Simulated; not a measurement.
An ordered 8-atom cell of Al3BP4 on the zincblende lattice (P-4m2), relaxed with r2SCAN. It is tetragonal, P-4m2 (No. 115); a = 3.677 Å, c = 10.779 Å in the conventional setting, 18.22 Å³ an atom. B has 4 P at 2.13 Å; P has 2 B at 2.13 Å and 2 Al at 2.34 Å; Al has 4 P at 2.33–2.34 Å; P has 4 Al at 2.33 Å; Al has 4 P at 2.33 Å.

The questions ask for values computed with an electronic-structure code on this geometry. Note: simulated data, non-magnetic, for a generated structure that need not be the stable one.

Question: What gap does PBE give, and where are the band edges?

Answer: With PBE the gap is 0.98 eV and direct, at Γ.

Question: What does r2SCAN give for the gap (8×8×4 mesh)?

Answer: With r2SCAN the gap is 1.25 eV and direct, at Γ. The gap differs by +0.27 eV from PBE's.

Question: Estimate the gap with HSE06 on 4×4×2.

Answer: The HSE06 gap is direct at Γ: 1.72 eV. The gap differs by +0.74 eV from PBE's.

Question: Roughly how does the cost of the HSE06 run (4×4×2) compare with r2SCAN's (8×8×4)?

Answer: About 3 times as much (2.1 core-minutes against 40 core-seconds, on 4 threads of Arm Neoverse V2, on a shared host).

Question: What do these levels agree on?

Answer: r2SCAN covers 35 % of the step from PBE to HSE06, while HSE06 needs about 3 times r2SCAN's rough cost (on a coarser mesh). Among these functionals the gap stays direct.

The meshes of the hybrids are coarse, so their gaps aren't converged to the digits shown.
